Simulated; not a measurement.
Elements on the sites of an ideal rock salt lattice, at a guessed lattice constant:

```xyz
24
Lattice="-3.7084 -3.7084 0.0000 0.0000 3.7084 3.7084 -3.7084 3.7084 -3.7084" Properties=species:S:1:pos:R:3 pbc="T T T"
N    -3.7084    3.7084   -1.8542
N    -3.7084    1.8542    0.0000
N    -1.8542    1.8542    1.8542
N    -3.7084    0.0000    1.8542
N    -5.5626    3.7084    0.0000
N    -1.8542    1.8542   -1.8542
O    -5.5626    1.8542   -1.8542
O    -1.8542    3.7084    0.0000
O    -3.7084    5.5626    0.0000
O    -3.7084    0.0000   -1.8542
O    -1.8542    0.0000    0.0000
O    -3.7084   -1.8542    0.0000
Al   -1.8542   -1.8542    0.0000
Al    0.0000    0.0000    0.0000
Al   -3.7084    1.8542   -1.8542
Al   -3.7084    0.0000    0.0000
Al   -1.8542    1.8542    0.0000
Al   -1.8542    0.0000    1.8542
Al    0.0000    1.8542    1.8542
Al   -5.5626    1.8542    0.0000
Al   -3.7084    3.7084    0.0000
Al   -3.7084    1.8542    1.8542
Al   -1.8542    3.7084    1.8542
Zr   -5.5626    0.0000   -1.8542
```

Cell and atoms were relaxed without symmetry on coarser meshes and computed once more. All numbers below come from DFT PBE, scalar-relativistic, plane waves, PAW.

Cutoff 420 eV; k points 7×7×4 on the computed 24-atom cell (Γ-centred); Gaussian smearing, width 0.10 eV; no spin polarisation.

The relaxation ran on 3×3×2 (shifted) and then 4×4×3 k points with a smearing of 0.1 eV, from sites shaken by 0.02 Å.

Question: What does the relaxation give?

Answer: A volume of 9.99 Å³/atom and no gap on the mesh. It lies 1.57 eV/atom below the elements' standard states (static lattices, no corrections for gases). The atoms leave their sites by 0.50 Å (root mean square) and 0.95 Å at most, and the cell stretches by up to 10.5 % at fixed volume, so the lattice hasn't survived.

```
CELL_PARAMETERS angstrom
-4.25770 -4.07975 -0.19213
0.20545 4.06623 4.24880
-4.81670 4.44686 -4.83559
ATOMIC_POSITIONS crystal
N 0.19666 0.29509 0.88775
N 0.49687 0.51295 0.45143
N 0.35028 0.65919 0.16731
N 0.84374 0.66228 0.16870
N 0.71050 0.81086 0.87000
N 0.98594 0.01868 0.47891
O 0.69805 0.28982 0.92266
O 0.98360 0.49216 0.41636
O 0.20559 0.80397 0.92113
O 0.51518 0.02653 0.41176
O 0.32591 0.15694 0.18566
O 0.85428 0.14473 0.16174
Al 0.53847 0.95040 0.00821
Al 0.02174 0.96976 0.99913
Al 0.29378 0.25075 0.65068
Al 0.65910 0.35544 0.31563
Al 0.17843 0.34400 0.33061
Al 0.53372 0.48785 0.98866
Al 0.04066 0.47101 0.02141
Al 0.75145 0.70014 0.63881
Al 0.23367 0.75106 0.69282
Al 0.66262 0.82582 0.31992
Al 0.16563 0.83283 0.31623
Zr 0.77139 0.21792 0.65779
```

The final mesh leaves forces up to 0.12 eV/Å and stresses up to 0.1 GPa: the relaxation ran on a coarser mesh, so the cell's shape, its bonds and its energy belong partly to that mesh.

Spin polarisation was left out, and a magnetic state may lie lower.

Cost: 2 runs of about 6.5 core-minutes in all (earlier runs that led there not counted), on Intel Xeon 6975P-C (Granite Rapids) (shared hosts).